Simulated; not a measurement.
# Two states of MnN

```xyz
4
Lattice="2.1098 2.1098 0.0000 -2.1098 2.1098 0.0000 0.0000 0.0000 4.2196" Properties=species:S:1:pos:R:3 pbc="T T T"
Mn    0.0000    0.0000    0.0000
Mn    0.0000    2.1098    2.1098
N     0.0000    0.0000    2.1098
N     0.0000    2.1098    0.0000
```

Single point with LDA, with U_eff = 2.66 eV on Mn d (all-electron-ortho-atomic projectors). Cutoff 420 eV, PAW datasets, 8×8×5 Γ-centred k mesh, gaussian filling (width 0.0633 eV).

State A: Mn1 up, Mn2 up (collinear spin). State B: Mn1 up, Mn2 down (collinear spin).

Q: Compare the two self-consistent states.

A: State B is lower by 41.9 meV an atom at zero smearing.

```
state  free energy (meV/atom)  largest moment in a small sphere (μB)  net moment (μB/cell)  gap on mesh (eV)  pressure (GPa)  largest force (eV/Å)
    A                    42.1                                   3.47                  7.71             metal            -6.6                  0.00
    B                     0.0                                   3.41                  0.00             metal            -9.6                  0.00
```

Origin: a known structure type with other elements, at an estimated volume, so it need not be a known compound. Caveats: another magnetic order, which this cell may not hold, can open a gap.

Of two timed runs behind this (inputs of 4 atoms), the shorter took 34 s of wall time and the longer 39 s, on one thread (processor not recorded). The program was a development build.
